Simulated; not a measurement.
# Lattice dynamics of LiCl(001) slab, 2 layers, part 2 of 3

How does LiCl(001) slab, 2 layers vibrate, and is this structure a minimum?

DFT LDA, scalar-relativistic, plane waves, PAW; PAW set soft_1.

So far: The structure; Bringing the structure to rest.

### 2. Bringing the structure to rest (continued)

ELF in the ac plane at fractional y = 0.000, with atoms of Cl and Li within 0.2 Å of it. It is the smooth field of the valence electrons, not physical close to the nuclei.

Ten even steps from '_' (0.00) to '@' (0.85), each cell a mean:
```
____________________________
____________________________
____________________________
____________________________
____________________________
____________________________
____________________________
____________________________
____________________________
____________________________
____________________________
____________________________
____________________________
____________________________
::......______________......
@@@@%%##**--..__..==**%%%%@@
++##@@@@@@**::__::**@@@@@@##
++++==--::..______..::--==++
%%**::__________________--##
____________________________
____________________________
____________________________
____________________________
____________________________
```
Columns run along a (3.4 Å), rows up along c (28.9 Å). Atoms in or near the plane, at fractional coordinates: Cl at (0.00, 0.31), Li at (0.00, 0.23).

### 3. Tight relaxation

Phonons need a cell at rest on their own settings, so the relaxation is repeated with tight tolerances on forces and stress on the k mesh and occupations of the first response run.

The input, input.yaml:

```yaml
crystal:
  lattice:
    - [2.411343082, 2.411343082, 0.0]
    - [-2.411343082, 2.411343082, 0.0]
    - [0.0, 0.0, 28.94003068]
  atoms:
    - { symbol: Cl, position: [0.5, 0.5, 0.2230443275] }
    - { symbol: Cl, position: [0.0, 0.0, 0.3149647773] }
    - { symbol: Li, position: [0.0, 0.0, 0.2319311707] }
    - { symbol: Li, position: [0.5, 0.5, 0.3060779341] }
  periodic: [true, true, false]
kpoints:
  mp_grid: { grid: [8, 8, 1] }
hamiltonian:
  xc: lda
  pseudopotentials: { kind: paw, paw: { folder: soft_1 }, xc_functional: pbe }
scf:
  occupations: { method: fixed }
output:
  forces: true
  stress: true
  eigenvalues: true
  write_density: true
  write_potential: true
  elf: true
  volumetric_format: npy
relax:
  adjacent_minimum: "off"
  f_tol: 0.001
  max_steps: 60
  cell: { stress_2d_tol: 0.002 }
```

The run is started by

```bash
$ dft run input.yaml --threads 8 --pin off --max-ram 16384MiB --backend cpu --events-out ev --progress --plain --runs-dir out
```

Numbers of over 12 decimals in the logs are rounded to 6 here.

Log:

```text
[...]
Crystal: 4 atoms, lattice volume = 336.548 Å³
Basis set: ecut = 420 eV, 6581 PW (Γ)
Bands: 14, of which v1, the nominal top of the filled ones, is band 10 counted from 1 (9 counted from 0)
Symmetry: 16 space group operations
[...]
k-points: 15 of 64
[...]
--- Relaxed structure (4 steps of the walk, 4 accepted, 1 SCFs on fresh bases) ---
[...]
cell:  # Å, volume = 336.5436 Å³
    - [2.411327, 2.411327, 0.0]
    - [-2.411327, 2.411327, 0.0]
    - [0.0, 0.0, 28.94003068]
  atoms:
    - { symbol: Cl, position: [0.5, 0.5, 0.223046] }
    - { symbol: Cl, position: [0, 0, 0.314963] }
    - { symbol: Li, position: [0, 0, 0.231996] }
    - { symbol: Li, position: [0.5, 0.5, 0.306013] }
[key lines of the parts left out:]
SCF converged after 10 iterations
Free energy (F): -2498.624317 eV
Fermi energy:    -7.255828 eV
P = ½ c Tr σ = 0.0008 N/m
```

Run time: 4.2 s. Hardware: 8 threads of Arm Neoverse V1, shared host; peak memory 0.67 GiB.

Little changed from the start: no atom moved by 0.005 Å and no cell edge by 0.1 %.

Numbers from this step:

```yaml
gap_on_the_k_mesh: 5.951 eV
direct_gap_on_mesh: 6.161 eV
```

Electrostatic potential energy in the ac plane at fractional y = 0.000, with atoms of Cl and Li within 0.2 Å of it. With pseudopotentials it is smooth inside the atoms' cores, unlike the true potential.

Ten even steps from '_' (-23 eV) to '@' (0 eV), each cell a mean:
```
@@@@@@@@@@@@@@@@@@@@@@@@@@@@
@@@@@@@@@@@@@@@@@@@@@@@@@@@@
@@@@@@@@@@@@@@@@@@@@@@@@@@@@
@@@@@@@@@@@@@@@@@@@@@@@@@@@@
@@@@@@@@@@@@@@@@@@@@@@@@@@@@
@@@@@@@@@@@@@@@@@@@@@@@@@@@@
@@@@@@@@@@@@@@@@@@@@@@@@@@@@
@@@@@@@@@@@@@@@@@@@@@@@@@@@@
@@@@@@@@@@@@@@@@@@@@@@@@@@@@
@@@@@@@@@@@@@@@@@@@@@@@@@@@@
@@@@@@@@@@@@@@@@@@@@@@@@@@@@
@@@@@@@@@@@@@@@@@@@@@@@@@@@@
@@@@@@@@@@@@@@@@@@@@@@@@@@@@
@@@@@@@@@@@@@@@@@@@@@@@@@@@@
@@@@@@@@@@@@@@@@@@@@@@@@@@@@
++++**%%@@@@@@@@@@@@@@%%**++
______::##%%@@@@@@%%**..____
++++##%%%%@@@@@@@@@@%%%%**++
____::**%%%%@@@@@@%%##++::__
%%%%%%@@@@@@@@@@@@@@@@@@%%%%
@@@@@@@@@@@@@@@@@@@@@@@@@@@@
@@@@@@@@@@@@@@@@@@@@@@@@@@@@
@@@@@@@@@@@@@@@@@@@@@@@@@@@@
@@@@@@@@@@@@@@@@@@@@@@@@@@@@
```
Columns run along a (3.4 Å; values clipped at the 3rd and 97th percentile), rows up along c (28.9 Å). Atoms in or near the plane, at fractional coordinates: Cl at (0.00, 0.31), Li at (0.00, 0.23).

ELF in the ac plane at fractional y = 0.000, with atoms of Cl and Li within 0.2 Å of it. It is the smooth field of the valence electrons, not physical close to the nuclei.

Values, 24 rows by 14 columns, each cell a mean:
```
0.00 0.00 0.00 0.00 0.00 0.00 0.00 0.00 0.00 0.00 0.00 0.00 0.00 0.00
0.00 0.00 0.00 0.00 0.00 0.00 0.00 0.00 0.00 0.00 0.00 0.00 0.00 0.00
0.00 0.00 0.00 0.00 0.00 0.00 0.00 0.00 0.00 0.00 0.00 0.00 0.00 0.00
0.00 0.00 0.00 0.00 0.00 0.00 0.00 0.00 0.00 0.00 0.00 0.00 0.00 0.00
0.00 0.00 0.00 0.00 0.00 0.00 0.00 0.00 0.00 0.00 0.00 0.00 0.00 0.00
0.00 0.00 0.00 0.00 0.00 0.00 0.00 0.00 0.00 0.00 0.00 0.00 0.00 0.00
0.00 0.00 0.00 0.00 0.00 0.00 0.00 0.00 0.00 0.00 0.00 0.00 0.00 0.00
0.00 0.00 0.00 0.00 0.00 0.00 0.00 0.00 0.00 0.00 0.00 0.00 0.00 0.00
0.00 0.00 0.00 0.00 0.00 0.00 0.00 0.00 0.00 0.00 0.00 0.00 0.00 0.00
0.00 0.00 0.00 0.00 0.00 0.00 0.00 0.00 0.00 0.00 0.00 0.00 0.00 0.00
0.00 0.00 0.00 0.00 0.00 0.00 0.00 0.00 0.00 0.00 0.00 0.00 0.00 0.00
0.00 0.00 0.00 0.00 0.00 0.00 0.00 0.00 0.00 0.00 0.00 0.00 0.00 0.00
0.00 0.00 0.00 0.00 0.00 0.00 0.00 0.00 0.00 0.00 0.00 0.00 0.00 0.00
0.00 0.00 0.00 0.00 0.00 0.00 0.00 0.00 0.00 0.00 0.00 0.00 0.00 0.00
0.17 0.16 0.14 0.10 0.05 0.02 0.01 0.00 0.01 0.02 0.06 0.11 0.14 0.17
0.77 0.77 0.74 0.68 0.53 0.29 0.09 0.04 0.12 0.34 0.58 0.70 0.75 0.77
0.50 0.65 0.81 0.85 0.77 0.53 0.18 0.08 0.24 0.59 0.81 0.85 0.79 0.61
0.48 0.45 0.40 0.31 0.20 0.10 0.05 0.03 0.05 0.12 0.23 0.34 0.41 0.46
0.74 0.59 0.20 0.02 0.04 0.06 0.06 0.06 0.06 0.06 0.03 0.04 0.28 0.65
0.01 0.01 0.01 0.02 0.02 0.03 0.03 0.03 0.03 0.03 0.02 0.01 0.01 0.01
0.00 0.00 0.00 0.00 0.00 0.00 0.00 0.00 0.00 0.00 0.00 0.00 0.00 0.00
0.00 0.00 0.00 0.00 0.00 0.00 0.00 0.00 0.00 0.00 0.00 0.00 0.00 0.00
0.00 0.00 0.00 0.00 0.00 0.00 0.00 0.00 0.00 0.00 0.00 0.00 0.00 0.00
0.00 0.00 0.00 0.00 0.00 0.00 0.00 0.00 0.00 0.00 0.00 0.00 0.00 0.00
```
Columns run along a (3.4 Å), rows up along c (28.9 Å). Atoms in or near the plane, at fractional coordinates: Cl at (0.00, 0.31), Li at (0.00, 0.23).

Valence density in the ac plane at fractional y = 0.000, with atoms of Cl and Li within 0.2 Å of it. It is the smooth field of the valence electrons, not physical close to the nuclei.

Ten steps, logarithmic in the rise over the least value, from '0' (0.0 e/Å³) to '9' (4.4 e/Å³), each cell a mean:
```
00000000000000
00000000000000
00000000000000
00000000000000
00000000000000
00000000000000
00000000000000
00000000000000
00000000000000
00000000000000
00000000000000
00000000000000
00000000000000
00000000000000
00000000000000
65543211123455
77765322235777
54332111112344
98521122211269
00000000000000
00000000000000
00000000000000
00000000000000
00000000000000
```
Columns run along a (3.4 Å), rows up along c (28.9 Å). Atoms in or near the plane, at fractional coordinates: Cl at (0.00, 0.31), Li at (0.00, 0.23).

The largest force component left is 0.090 meV/Å, within the tolerances set.

### 4. Modes at Γ

The zone centre comes first: it holds the modes that light can see, as far as symmetry allows. The response to a homogeneous field gives the Born charges and the dielectric tensor.

input.yaml, the sections that differ from step 3:

```yaml
crystal:
  lattice:
    - [2.4113272058, 2.4113272058, 0.0]
    - [-2.4113272058, 2.4113272058, 0.0]
    - [0.0, 0.0, 28.94003068]
  atoms:
    - { symbol: Cl, position: [0.5, 0.5, 0.2230463479] }
    - { symbol: Cl, position: [0.0, 0.0, 0.3149627569] }
    - { symbol: Li, position: [0.0, 0.0, 0.2319956237] }
    - { symbol: Li, position: [0.5, 0.5, 0.3060134811] }
  periodic: [true, true, false]
output:
  eigenvalues: true
phonons:
  method: dfpt
  dielectric: true
# kpoints, hamiltonian, scf: as in step 3
# relax: removed
```

Log:

```text
Warning: phonons.dielectric: true without phonons.rigid_motions: the static dielectric tensor ε⁰ will be withheld (ε∞, Z* and the rows of modes are given); for a crystal or a slab, whose only rigid motions are the translations, set phonons.rigid_motions: translations
Warning: crystal.symmetry: narrowed to the stabiliser of the run's FFT grids — unitary ops 16 → 8. A phonons.method: dfpt run fills in the rows of the dynamical matrix that it does not solve by its symmetry operations, which is exact only for operations that map its FFT grids onto themselves: filled in by any other, the frequencies could depend on the order in which like atoms are typed, or, by more than the grids' own error, on where the crystal sits among the grids' points. Excluded: 8 operations. The run can therefore solve more perturbations, solve them on more k-points, or both, and cost more. [rest of the remark cut]
[...]
Crystal: 4 atoms, lattice volume = 336.544 Å³
Basis set: ecut = 420 eV, 6581 PW (Γ), exchange–correlation on 48×48×400 points (8 copies of the dense FFT grid, shifted against one another)
Bands: 14, of which v1, the nominal top of the filled ones, is band 10 counted from 1 (9 counted from 0)
Symmetry: 16 space group operations
k-points: 21 of 64 (irreducible under 2 space group operations, time reversal used)
[...]
SCF iter   1: F=—  HF=-2499.135835 eV  |F-HF|=—  |Δ(HF+E_count)|=         —  Δρ=1.13e-2  dr2=1.41e0  ethr=3.10e-3  ⟨swp⟩=9.0  Hψ=2099  notcnv=0  defer=42
[...]
SCF iter  10: F=-2498.624296 eV  HF=-2498.624296 eV  |F-HF|=2.09e-11  |Δ(HF+E_count)|=  2.00e-11  Δρ=5.24e-8  dr2=8.91e-12  ethr=1.00e-12  ⟨swp⟩=7.3  Hψ=1482  notcnv=0
SCF 1 converged in 10 iterations: F = -2498.624296 eV  dr2 = 8.91e-12
[...]
DFPT response loops at Γ: preconditioner auto → none (the input reference at scf.mixing.eps_inf says where Resta's filter doesn't serve); β = 0.50; Broyden in place of MSR1
SCF converged after 10 iterations
Free energy (F): -2498.624296 eV
[...]
Internal energy: -2498.624296 eV  (E = F + TS)
E sigma→0 (E₀):  -2498.624296 eV
Fermi energy:    -7.255842 eV
[...]
--- Band table (eV; the first three rows and the last of 21) ---
  k-point 0: bands = [... 6 lower, -8.0585, -7.9635, -7.4651, -7.4651, -1.3048 (-1.3048°), -0.7701 (-0.7706°), 0.3014, 0.4416]
  k-point 1: bands = [... 6 lower, -7.9806, -7.8548, -7.7955, -7.4220, -1.0213 (-1.0213°), -0.6867 (-0.6870°), 0.5156, 0.5963]
  k-point 2: bands = [... 6 lower, -8.5739, -7.7726, -7.7632, -7.3238, -0.6050 (-0.6050°), -0.3567 (-0.3568°), 0.9476, 1.0226]
  k-point 20: bands = [... 6 lower, -9.3327, -9.3327, -8.0600, -8.0600, 0.6424, 0.6424, 1.2435, 1.2435]
  ° read free of the cell's end (the report's vacuum.weakly_bound_levels)
--- Phonons (Γ-DFPT): 8 representative perturbations + reference, on 21 of 64 k-points (Σ response iterations 32) ---
  ASR residual: 4.948e-5 → 0.000e0 eV/Å²; symmetrization residual: 2.271e-6 eV/Å²
  The last average, over the group as it would stand without the narrowing to the FFT grids, took up to 1.113e-7 eV/Å² of the zone centre's force constants
  ASR residual per site (eV/Å²): 4.95e-5 4.90e-5 2.05e-5 2.06e-5
  Γ frequencies (cm⁻¹): 0.00 0.00 0.00 106.48 106.48 168.59 275.03 275.03 280.17 284.67 284.67 377.39
  ε∞ (high-frequency dielectric tensor):
        1.394062    -0.000000     0.000000
       -0.000000     1.394062     0.000000
        0.000000     0.000000     1.131722
  α∞ (the layer's polarisability for a field applied outside it; Å, Gaussian; ε∞ is over the cell's 28.940 Å):
        0.907516    -0.000000     0.000000
       -0.000000     0.907516     0.000000
        0.000000     0.000000     0.303353
  ε⁰ (static dielectric tensor): not given — the deck does not say what the cell's rigid motions are, and on a molecule in a box or a wire the rigid rotations would enter the sum over the modes at Γ. For a crystal or a slab, whose only rigid motions are the translations, set phonons.rigid_motions: translations.
  Born effective charges Z* (e; rows j = field, columns β = displacement):
    site 0:
        -1.19501    0.00000    0.00000
         0.00000   -1.19501    0.00000
         0.00000    0.00000   -0.31466
    site 1:
        -1.19501    0.00000    0.00000
         0.00000   -1.19501    0.00000
         0.00000    0.00000   -0.31466
    site 2:
         1.19501   -0.00000    0.00000
        -0.00000    1.19501    0.00000
         0.00000    0.00000    0.31466
    site 3:
         1.19501   -0.00000    0.00000
        -0.00000    1.19501    0.00000
         0.00000    0.00000    0.31466
  Z* charge neutrality: 5.069e-5 e pre-enforcement
  k-mesh period / interband length: 27.3 Å / 1.32 Å = 20.63 at k = (0.0000, -0.5000, 0.0000), direct gap 7.055 eV — 14 or more, which is no proof of convergence; an axis of the mesh has one division: compare the results on two meshes, or along an axis of vacuum in a longer cell
  optical modes at Γ without the LO–TO term, one row a degenerate level:
      ω (cm⁻¹)  modes    IR ((D/Å)²/amu)
        106.48      2             0.0000
        168.59      1             0.0000
        275.03      2            22.7065
        280.17      1             0.0000
        284.67      2             0.0000
        377.39      1             0.7871
```

Wall time 15 s (8 threads); peak memory 0.89 GiB.

Numbers from this step:

```
sum-rule residual before enforcement                    : 4.95e-5 eV/Å²
miss of the charge sum rule                             : 5.07e-5 e
point group                                             : 4/mmm
highest optical mode at the zone centre (no LO-TO term) : 377.4 cm⁻¹
lowest optical zone-centre mode                         : 106.5 cm⁻¹
largest Born charge (third of the trace)                : -0.9016 e
```

Without the LO-TO term. Patterns of degenerate modes are one choice out of their space. The modes at Γ (shares of kinetic energy by element, %):

```
mode  frequency (cm⁻¹)  symmetry  Cl %  Li %
   1               0.0  acoustic    84    16
   2               0.0  acoustic    84    16
   3               0.0  acoustic    84    16
   4             106.5        Eg    87    13
   5             106.5        Eg    87    13
   6             168.6       A1g    99     1
   7             275.0        Eu    16    84
   8             275.0        Eu    16    84
   9             280.2       A1g     1    99
  10             284.7        Eg    13    87
  11             284.7        Eg    13    87
  12             377.4       A2u    16    84
```

Displacements in mode 5 (106.5 cm⁻¹), the largest set to 1:
```
Cl1  0.00 -1.00  0.00
Cl2  0.00  1.00  0.00
Li3  0.00 -0.87  0.00
Li4  0.00  0.87  0.00
```

Displacements in mode 11 (284.7 cm⁻¹), the largest set to 1:
```
Cl1  0.00  0.17  0.00
Cl2  0.00 -0.17  0.00
Li3  0.00 -1.00  0.00
Li4  0.00  1.00  0.00
```

High-frequency dielectric tensor, averaged over the cell of height 28.9 Å or as lengthened by the program, vacuum included. Tensor:

```
       x      y      z
x  1.394      0      0
y      0  1.394      0
z      0      0  1.132
```

Born charge (rows field, columns displacement) (e), principal values of the symmetric part by kind of site:

```
atom  atoms with these values    low  middle   high   mean
 Cl1                        2  -1.20   -1.20  -0.31  -0.90
 Li3                        2   0.31    1.20   1.20   0.90
```

In full for Cl1:

```
-1.20  0.00  0.00
 0.00 -1.20  0.00
 0.00  0.00 -0.31
```

Transverse modes. Lines of the infrared spectrum (strongest = 100):

```
position (cm⁻¹)  label  relative intensity
            106     Eg                 0.0
            169    A1g                 0.0
            275     Eu                 100
            280    A1g                 0.0
            285     Eg                 0.0
            377    A2u                 3.5
```

Before it was imposed, the acoustic sum rule was missed by 4.9e-5 eV/Å² and the charge sum rule by 5.1e-5 e. Small misses are needed for a sound result but don't prove that mesh and cutoff are converged. The lowest optical mode is real, 106 cm⁻¹.

(Part 2 of 3 ends here.)

[Logs are printed without paths, hosts, clocks, repeated set-up lines and the standing remarks that a program may print on its own settings, such as how far it seeks lower states.]

[Hosts, paths, dates, database ids (printed as entryN), source tags and the programs' standing remarks are cut or masked in the printed files.]
